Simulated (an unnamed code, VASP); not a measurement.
# One calculation of Cr, two programs

```
Cr
1.0
     2.82837    0.00000    0.00000
     0.00000    2.82837    0.00000
     0.00000    0.00000    2.80646
Cr
2
Direct
  0.00000 0.00000 0.00000
  0.50000 0.50000 0.50000
```

Alike in both runs: functional PBEsol; k mesh 18 × 18 × 18; occupations methfessel-paxton of order 1, width 0.1 eV; no spin polarisation.

The unnamed code relaxed the structure, and its values are those at the end. VASP's run is a single point on that final structure, the one shown.

|  | VASP | unnamed code |
| --- | --- | --- |
| version | VASP 6.6.1 | unnamed code |
| potentials or method | VASP PAW PBE potentials, release 64 (Cr_pv) | scalar-relativistic, plane waves, PAW |
| plane-wave cutoff (eV) | 520 | 420 |
| valence electrons in the cell | 24 | 28 |

```csv
,VASP,unnamed code,unnamed code less VASP
gap on the k mesh at the Fermi level (eV),none,none,-
pressure (GPa),-2.6,-2.0,+0.58
```

A gap of «none» marks a metal or a gap that the smearing closes. With one functional, cell and mesh, what is left measures potentials, basis and numerics. The two sets of potentials don't hold the same shells in valence.

Caveats: the PAW data sets were made with another functional, which shifts forces and pressure a little (VASP); the run has no spin polarisation. Spin polarisation is off, so any magnetic state and its effect on volume and gap are missing.

How long it took:

|  | unnamed code | VASP |
| --- | --- | --- |
| wall time | 5.2 s | not given |
| run on | 4 threads | 1 core |
| processor | Intel Xeon 6975P-C (Granite Rapids) | Intel Xeon Platinum 8488C (Sapphire Rapids) |
| launch command | `dft run input.yaml --threads 4 --pin off --max-ram 12288MiB --backend cpu --events-out ev --progress --plain --runs-dir out` | `mpirun -np 1 vasp_std > vasp.out` |

Each run was timed once on a shared host, so it is rough. The unnamed code's time covers its whole relaxation, of 3 steps. The unnamed code was a development build.
